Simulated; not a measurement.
Theory: DFT PBE, scalar-relativistic, plane waves, PAW. Settings: cutoff 420 eV, Γ-centred meshes spaced at most about 0.3 Å⁻¹, and about 0.25 Å⁻¹ or finer for metals (2π included), Gaussian smearing. No spin polarisation.

Each guess is relaxed in cell and atoms at zero pressure, on a coarse mesh first where it starts far from rest and then on a converged one. The steps can't lower the symmetry of the start, but it can rise. Energies are static (0 K, no zero-point motion).

Two unrelaxed guesses for AsPb2:

A.

```xyz
3
Lattice="0.0000 3.5600 3.5600 3.5600 0.0000 3.5600 3.5600 3.5600 0.0000" Properties=species:S:1:pos:R:3 pbc="T T T"
As    0.0000    0.0000    0.0000
Pb    1.7800    1.7800    1.7800
Pb    5.3399    5.3399    5.3399
```

B.

```xyz
6
Lattice="-3.6518 3.6518 2.9793 3.6518 -3.6518 2.9793 3.6518 3.6518 -2.9793" Properties=species:S:1:pos:R:3 pbc="T T T"
As    0.0000    0.0000    1.4896
As    0.0000    0.0000    4.4689
Pb    1.1540    4.8057    0.0000
Pb    2.4978    1.1540    0.0000
Pb    2.4978   -1.1540    2.9793
Pb    1.1540    2.4978    2.9793
```

**Question.** Where do they end, and which end is lower?

**Answer.** B ends lower, by 45 meV/atom. A: Fm-3m at 30.1 Å³/atom → Fm-3m (fluorite type) at 32.1 Å³/atom; B: I4/mcm at 26.5 Å³/atom → I4/mcm at 28.9 Å³/atom. Counting As atoms around Pb (those within 1.25 times the shortest such distance or 1.15 times the sum of covalent radii, 1.27 where that leaves under three; the shortest distance is added where it exceeds 1.18 times the sum of covalent radii), the end of A and the end of B both have Pb 4 from 3.2 Å. End of A. Conventional cell: a = 7.278 Å. Around As lie 8 Pb at 3.15 Å; Pb has 4 As at 3.15 Å and 6 Pb at 3.64 Å. End of B. Conventional cell: a = 7.402 Å, c = 6.319 Å. As is surrounded by 2 As at 3.16 Å and 8 Pb at 3.19 Å; Pb has 4 As at 3.19 Å, 1 Pb at 3.40 Å, 2 Pb at 3.65 Å and 8 Pb at 3.92–3.97 Å.

Ends held by symmetry can be saddle points. Even the lowest of the cells shown lies +0.07 eV/atom against the elements. These runs have no spin–orbit coupling, which can matter for Pb. In Fm-3m an odd number of electrons in the primitive cell allows no gap without spin; a larger cell or a magnetic state could open one. Some types were kept out of the candidates beforehand, so the set may lack a known form.
